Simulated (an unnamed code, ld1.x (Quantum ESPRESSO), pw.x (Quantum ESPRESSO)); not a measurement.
What a changed setting does to a pw.x run (bcc Cl)

Potential: norm-conserving Troullier–Martins (Kleinman–Bylander form), ld1.x (Quantum ESPRESSO) 7.5, PBE; core [Ne], reference 3s1.75 3p5.25; waves: 3s (bound): rc 1.25 bohr; 3p (bound): rc 1.55 bohr; 3d channel at 0.1 Ry: rc 1.55 bohr; local part: all-electron potential smoothed inside 1.35 bohr (lloc = -1); core correction: none.

The reference run (k-mesh 13³, cutoffs 85/340 Ry, Fermi–Dirac 0.01 Ry, mixing_beta 0.4, conv_thr 1e-9, no spin) gives -0.32 GPa at 21.926 Å³/atom, where all-electron LAPW gives -0.18 GPa. This run, with its own iteration cap, changes input_dft to pbee, a wrong or extreme entry chosen on purpose.

```
&control
  calculation='scf', prefix='x', pseudo_dir='./', outdir='./tmp', tstress=.true., disk_io='none'
/
&system
  ibrav=0, nat=1, ntyp=1, ecutwfc=85, ecutrho=340, nbnd=11,
  occupations='smearing', smearing='fd', degauss=0.01, input_dft='pbee'
/
&electrons
  conv_thr=1e-09, mixing_beta=0.4, electron_maxstep=70
/
ATOMIC_SPECIES
Cl 1.0 Cl.UPF
CELL_PARAMETERS angstrom
  -1.76319281 1.76319281 1.76319281
  1.76319281 -1.76319281 1.76319281
  1.76319281 1.76319281 -1.76319281
ATOMIC_POSITIONS crystal
Cl 0.0000 0.0000 0.0000
K_POINTS automatic
13 13 13 0 0 0
```

```bash
pw.x < Cl.scf.in > Cl.scf.out
```

Task: How does the run end?

Result: It converges in 21 iterations; the free energy moves by +73.86 eV/atom and the pressure by +46.11 GPa. The name is a misspelling that pw.x reads only in part, so most of exchange and correlation is missing and the result is not meaningful.

```
Exchange-correlation= PBEE
     Message from routine setup:
     using ibrav=0 with symmetry is DISCOURAGED, use correct ibrav instead
     lattice parameter (alat)  =       5.7711  a.u.
     unit-cell volume          =     147.9640 (a.u.)^3
     number of electrons       =         7.00
     number of Kohn-Sham states=           11
     kinetic-energy cutoff     =      85.0000  Ry
     charge density cutoff     =     340.0000  Ry
     scf convergence threshold =      1.0E-09
     Exchange-correlation= PBEE
     number of k points=    84  Fermi-Dirac smearing, width (Ry)=  0.0100
     iteration #  1     ecut=    85.00 Ry     beta= 0.40
     total energy              =     -24.44889906 Ry
     estimated scf accuracy    <       0.28325290 Ry
     iteration #  2     ecut=    85.00 Ry     beta= 0.40
     total energy              =     -24.47939337 Ry
     estimated scf accuracy    <       0.01379129 Ry
     iteration #  3     ecut=    85.00 Ry     beta= 0.40
     total energy              =     -24.48338721 Ry
     estimated scf accuracy    <       0.00009561 Ry
     iteration #  4     ecut=    85.00 Ry     beta= 0.40
     total energy              =     -24.48374223 Ry
     estimated scf accuracy    <       0.00010216 Ry
     iteration #  5     ecut=    85.00 Ry     beta= 0.40
     total energy              =     -24.48362969 Ry
     estimated scf accuracy    <       0.00130988 Ry
     iteration #  6     ecut=    85.00 Ry     beta= 0.40
     total energy              =     -24.48366320 Ry
     estimated scf accuracy    <       0.00065220 Ry
     [... 9 iterations left out ...]
     iteration # 16     ecut=    85.00 Ry     beta= 0.40
     total energy              =     -24.48335394 Ry
     estimated scf accuracy    <          7.4E-09 Ry
     iteration # 17     ecut=    85.00 Ry     beta= 0.40
     total energy              =     -24.48335394 Ry
     estimated scf accuracy    <       0.00000001 Ry
     iteration # 18     ecut=    85.00 Ry     beta= 0.40
     total energy              =     -24.48335394 Ry
     estimated scf accuracy    <          3.1E-09 Ry
     iteration # 19     ecut=    85.00 Ry     beta= 0.40
     total energy              =     -24.48335394 Ry
     estimated scf accuracy    <          1.7E-09 Ry
     iteration # 20     ecut=    85.00 Ry     beta= 0.40
     total energy              =     -24.48335393 Ry
     estimated scf accuracy    <          1.3E-09 Ry
     iteration # 21     ecut=    85.00 Ry     beta= 0.40
     the Fermi energy is    15.1977 ev
!    total energy              =     -24.48335394 Ry
     estimated scf accuracy    <          6.7E-11 Ry
     smearing contrib. (-TS)   =      -0.00672363 Ry
     The total energy is F=E-TS. E is the sum of the following terms:
     one-electron contribution =      -0.29225490 Ry
     hartree contribution      =       2.62873185 Ry
     xc contribution           =      -0.05364839 Ry
     ewald contribution        =     -26.75945886 Ry
     convergence has been achieved in  21 iterations
          total   stress  (Ry/bohr**3)                   (kbar)     P=      457.92
     Message from routine punch:
     Nothing written, as per user request (disk_io='none')
```

The run took about 25 s on one core of a shared host (Intel(R) Xeon(R) 6975P-C, 192 threads, 1512 GiB, load 56).
